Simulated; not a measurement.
An input:

```yaml
crystal:
  lattice:
    - [0.0, 2.4034676272, 2.4034676272]
    - [2.4034676272, 0.0, 2.4034676272]
    - [2.4034676272, 2.4034676272, 0.0]
  atoms:
    - { symbol: Lu, position: [0.0, 0.0, 0.0] }
hamiltonian:
  xc: revpbe
  pseudopotentials:
    kind: paw
    paw:
      Lu: "pseudopotentials/Lu.paw"
basis:
  ecutwfc: 420
  fft_grid_basis: typed
kpoints:
  mp_grid: { grid: [12, 12, 12], shift: [0, 0, 0] }
magnetization:
  spin_polarized: false
scf:
  occupations: { method: fermi_dirac, width: 0.1 }
  lower_state_search: "off"
output:
  stress: true
  write_density: true
  write_potential: true
  elf: true
  volumetric_format: npy
```

and its output:

```
Engine: dft, aarch64-unknown-linux-gnu
Pseudopotentials: kind: paw
Pseudopotential: Lu, paw, valence charge 25, recommended cutoff 420 eV (normal) 
Functional definition: revPBE
  parameter kappa = 1.245
  parameter beta = 0.06672455060314922
  exchange = pbe_x(kappa = kappa, mu = beta*pi^2/3)
  correlation = pbe_c(beta = beta)
Crystal: 1 atoms, lattice volume = 27.768 Å³
Basis set: ecut = 420 eV, 537 PW (Γ)
Bands: 17, of which v1, the nominal top of the filled ones, is band 13 counted from 1 (12 counted from 0)
Symmetry: 48 space group operations
Space group: Fm-3m (ITA 225), of the structure as read, at distance tolerance 3.0e-5 Å
k-points: 72 of 1728
Non-local potential: Lu, projectors of the file, l = 0: 3, l = 1: 2, l = 2: 2, l = 3: 3
PAW form: soft (Blöchl's): semilocal exchange-correlation on the pseudo side does not see the compensation charge
PAW frozen core: Lu, regenerated for the run's functional, and the local potential with it (the file was generated under x = pbe(κ = 0.804, μ = 0.2195149727645171), c = pbe(β = 0.06672455060314922))
PAW one-centre angular grid: Lu, 590 points (default); XC on 64 Gauss nodes
Initial density: superposition of atomic densities (neutral atoms: chi_scale 0, normalization atom), corrected by the library's trained network
Initial wavefunctions: pseudopotential atomic-orbital guess
Functional: x = revpbe(κ = 1.245, μ = 0.2195149727645171), c = pbe(β = 0.06672455060314922)
SCF iter   1: F=—  HF=-14741.150150 eV  |F-HF|=—  |Δ(HF+E_count)|=         —  Δρ=1.04e-3  dr2=1.73e-4  ethr=1.77e-3  ⟨swp⟩=5.2  Hψ=6696  notcnv=0
SCF iter   2: F=—  HF=-14741.147887 eV  |F-HF|=—  |Δ(HF+E_count)|=   2.26e-3  Δρ=1.42e-3  dr2=2.88e-4  ethr=6.92e-7  ⟨swp⟩=4.6  Hψ=4564  notcnv=0
SCF iter   3: F=—  HF=-14741.147040 eV  |F-HF|=—  |Δ(HF+E_count)|=   8.47e-4  Δρ=6.33e-4  dr2=6.00e-5  ethr=6.92e-7  ⟨swp⟩=3.0  Hψ=2574  notcnv=0
SCF iter   4: F=—  HF=-14741.146919 eV  |F-HF|=—  |Δ(HF+E_count)|=   1.21e-4  Δρ=2.79e-4  dr2=1.94e-5  ethr=2.40e-7  ⟨swp⟩=3.1  Hψ=2749  notcnv=0
SCF iter   5: F=—  HF=-14741.146922 eV  |F-HF|=—  |Δ(HF+E_count)|=   3.77e-6  Δρ=4.73e-5  dr2=6.43e-7  ethr=7.78e-8  ⟨swp⟩=2.0  Hψ=2127  notcnv=0
SCF iter   6: F=—  HF=-14741.146923 eV  |F-HF|=—  |Δ(HF+E_count)|=   9.44e-7  Δρ=2.87e-5  dr2=9.37e-8  ethr=4.00e-10  ⟨swp⟩=11.1  Hψ=12240  notcnv=0
SCF iter   7: F=—  HF=-14741.146920 eV  |F-HF|=—  |Δ(HF+E_count)|=   3.66e-6  Δρ=8.98e-6  dr2=1.01e-8  ethr=3.75e-10  ⟨swp⟩=14.1  Hψ=13659  notcnv=0
SCF iter   8: F=-14741.146919 eV  HF=-14741.146919 eV  |F-HF|=1.05e-8  |Δ(HF+E_count)|=   3.13e-7  Δρ=1.77e-6  dr2=9.58e-10  ethr=4.03e-11  ⟨swp⟩=12.6  Hψ=12546  notcnv=0
SCF 1 converged in 8 iterations: F = -14741.146919 eV  dr2 = 9.58e-10
SCF converged after 8 iterations
Free energy (F): -14741.146919 eV
Harris-Foulkes:  -14741.146919 eV  (|F-HF|=1.05e-8)
Internal energy: -14741.098455 eV  (E = F + TS)
E sigma→0 (E₀):  -14741.122687 eV
Entropy (-TS):   -0.048464 eV (-48.464 meV/atom)
Fermi energy:    14.613788 eV
--- Per-component energies (eV) ---
  E_band       = 19.428859
  E_kinetic    = 419.418217
  E_local      = -6615.055344  (includes V_loc(G=0)·N_el)
  E_nonlocal   = 575.637319
  E_hartree    = 2772.745948
  E_xc         = -218.623577
  E_vxc        = -258.423557  (∫ρ·V_xc dr)
  E_paw        = -7383.105026  (= ΣΔE_a)
  E_vpaw       = 352.358061  (= ΣTr[D̂ρ^β])
  E_aug_tail   = 0.000033  (compensation charges beyond the density's cutoff)
  E_ewald      = -4292.001097
  E_core_change = -0.114926  (= ΣΔE_core)
  E_smearing   = -0.048464  (= −TS)
  E_closure    = 0.000000  (closes the sum)
  Σ components = -14741.146919   (vs F -14741.146919, Δ=0.00e0)
--- Stress (GPa, compression-positive) ---
        3.776839      -0.000000       0.000000
       -0.000000       3.776839      -0.000000
        0.000000       0.000000       3.776839
  P = ⅓ Tr σ = 3.7768 GPa (37.768 kbar)
--- Band table (eV; the first three rows and the last of 72) ---
  k-point 0: bands = ["-41.4939", "-11.9075", "-11.9075", "-11.9075", "8.4083", "9.6772", "9.7349", "9.7349", "9.7349", "9.8233", "9.8233", "9.8233", "16.9348", "16.9348", "16.9348", "19.4580", "19.4580"]
  k-point 1: bands = ["-41.4915", "-11.9483", "-11.9127", "-11.9127", "8.6101", "9.6814", "9.7333", "9.7384", "9.7384", "9.8166", "9.8166", "9.8235", "16.6940", "17.0342", "17.0342", "19.3420", "19.3420"]
  k-point 2: bands = ["-41.4848", "-12.0584", "-11.9270", "-11.9270", "9.1846", "9.6924", "9.7305", "9.7479", "9.7479", "9.7997", "9.7997", "9.8241", "16.1399", "17.2303", "17.2303", "19.1839", "19.1839"]
  k-point 71: bands = ["-41.4451", "-12.2856", "-12.2856", "-12.1232", "9.7345", "9.7415", "9.7415", "9.7756", "9.7756", "9.7773", "9.7949", "13.7492", "14.9148", "14.9148", "17.4848", "21.8800", "22.8659"]
```

Time and hardware: the revPBE equation of state behind this needed 2.2 s of wall time on 2 threads (processor not recorded). The program was a development build.
